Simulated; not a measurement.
CdBiBrO$_{2}$: settings compared

The command:

```bash
dft run input.yaml --threads 1 --pin off --max-ram 2560MiB --backend cpu --events-out ev --progress --plain --runs-dir out
```

input.yaml:

```yaml
crystal:
  lattice:
    - [7.837967, 0.0, 0.0]
    - [0.0, 4.276185, 0.0]
    - [-1.250988, 0.0, 6.132886]
  atoms:
    - { symbol: O, position: [0.864, 0.25, 0.513] }
    - { symbol: O, position: [0.136, 0.75, 0.487] }
    - { symbol: O, position: [0.4, 0.25, 0.555] }
    - { symbol: O, position: [0.6, 0.75, 0.445] }
    - { symbol: Br, position: [0.8182, 0.75, 0.036] }
    - { symbol: Br, position: [0.1818, 0.25, 0.964] }
    - { symbol: Cd, position: [0.9092, 0.75, 0.6637] }
    - { symbol: Cd, position: [0.0908, 0.25, 0.3363] }
    - { symbol: Bi, position: [0.5954, 0.25, 0.3101] }
    - { symbol: Bi, position: [0.4046, 0.75, 0.6899] }
  symmetry: { tolerance: 0.0003 }
kpoints:
  mp_grid: { grid: [3, 4, 3], shift: [0, 0, 0] }
magnetization:
  spin_polarized: false
scf:
  occupations: { method: fermi_dirac }
hamiltonian:
  pseudopotentials: { kind: paw }
  xc: pbesol
basis:
  ecutwfc: 420
output:
  forces: true
  stress: true
  eigenvalues: true
  write_density: true
  write_potential: true
  elf: true
  volumetric_format: npy
```

Origin of the cell: a known structure type with other elements, at an estimated volume, so it need not be a known compound.

The smearing width isn't typed, so it takes its default of 0.1 eV.

Output of this run (shortened):

```
SCF iter   1: F=—  HF=-48569.236501 eV  Δρ=1.19e-2  dr2=2.88e-1
SCF iter   2: F=—  HF=-48569.189211 eV  Δρ=5.62e-3  dr2=5.92e-2  defer=44
SCF iter   3: F=—  HF=-48569.178248 eV  Δρ=1.26e-3  dr2=3.27e-3  defer=44
SCF iter   4: F=—  HF=-48569.178056 eV  Δρ=5.54e-4  dr2=5.37e-4  defer=44
SCF iter   5: F=—  HF=-48569.178084 eV  Δρ=2.84e-4  dr2=1.62e-4  defer=44
SCF iter   6: F=—  HF=-48569.178092 eV  Δρ=6.96e-5  dr2=1.15e-5  defer=44
SCF iter   7: F=—  HF=-48569.178252 eV  Δρ=1.98e-5  dr2=1.08e-6  defer=44
SCF iter   8: F=-48569.178253 eV  HF=-48569.178253 eV  Δρ=4.27e-6  dr2=7.35e-8
SCF 1 converged in 8 iterations: F = -48569.178253 eV  dr2 = 7.35e-8
SCF converged after 8 iterations
Free energy (F): -48569.178253 eV
Harris-Foulkes:  -48569.178253 eV  (|F-HF|=9.38e-8)
Internal energy: -48569.178252 eV  (E = F + TS)
E sigma→0 (E₀):  -48569.178253 eV
Entropy (-TS):   -0.000002 eV (-0.000 meV/atom)
Fermi energy:    8.173863 eV
--- Per-component energies (eV) ---
  E_band       = -1252.194342
  E_kinetic    = 2565.924750
  E_local      = -14141.983412  (includes V_loc(G=0)·N_el)
  E_nonlocal   = 1542.961098
  E_hartree    = 5956.250659
  E_xc         = -1461.030745
  E_vxc        = -1305.304405  (∫ρ·V_xc dr)
  E_paw        = -34064.926867  (= ΣΔE_a)
  E_vpaw       = -1826.313658  (= ΣTr[D̂ρ^β])
  E_aug_tail   = 0.008648  (compensation charges beyond the density's cutoff)
  E_ewald      = -8967.571500
  E_core_change = 1.189116  (= ΣΔE_core)
  E_smearing   = -0.000002  (= −TS)
  Σ components = -48569.178253   (vs F -48569.178253, Δ=0.00e0)
--- Forces (eV/Å), atoms counted from 1 ---
  atom   1  O     -0.864328    -0.000000    -0.559656
  atom   2  O      0.864328     0.000000     0.559656
[… 3 lines left out …]
  atom   6  Br     0.458768    -0.000000    -0.241440
  atom   7  Cd     0.205855    -0.000000    -0.926683
  atom   8  Cd    -0.205855     0.000000     0.926683
  atom   9  Bi     0.487489     0.000000     1.436067
  atom  10  Bi    -0.487489    -0.000000    -1.436067
  max |Σ_I F_I| component: 4.44e-16 eV/Å
--- Stress (GPa, compression-positive) ---
       -6.914552      -0.000000      -0.613285
       -0.000000      -5.533658      -0.000000
       -0.613285      -0.000000      -2.791673
  P = ⅓ Tr σ = -5.0800 GPa (-50.800 kbar)
```

The same input was run again with these changes:

1. `basis.ecutwfc` 420 → "500 eV"; `basis.xc_grid` default → 2
2. `scf.mixing.algorithm` default → anderson; `scf.mixing.beta` default → 0.9; `scf.mixing.ndim` default → 8
3. `scf.algorithm` default → direct_min
4. `magnetization` { spin_polarized: false } → { spin_polarized: true, initial_magnetization: 7 }; `scf.max_iter` default → 50; typed moments: none

| run | end | SCF iterations | P (GPa) | max force component (eV/Å) | moment (μB) | ΔE(σ→0) (meV/atom) |
| --- | --- | --- | --- | --- | --- | --- |
| base | converged | 8 | -5.08 | 1.436 | – | 0 |
| 1 | converged | 8 | -5.08 | 1.438 | – | -3.16 |
| 2 | converged | 8 | -5.08 | 1.436 | – | 0.00 |
| 3 | converged | 7 | -5.08 | 1.436 | – | 0.00 |
| 4 | converged | 16 | -5.08 | 1.436 | 0.00 | 0.00 |

Energies are compared only where functional, datasets, charge and starting cell are the same.

Caveats of the base run: no spin-orbit coupling, though heavy elements are present.

Run 4: a starting moment was lost.

The base run ran for 16 s of wall time on 1 CPU thread(s) of a shared host, from the program's own first density.
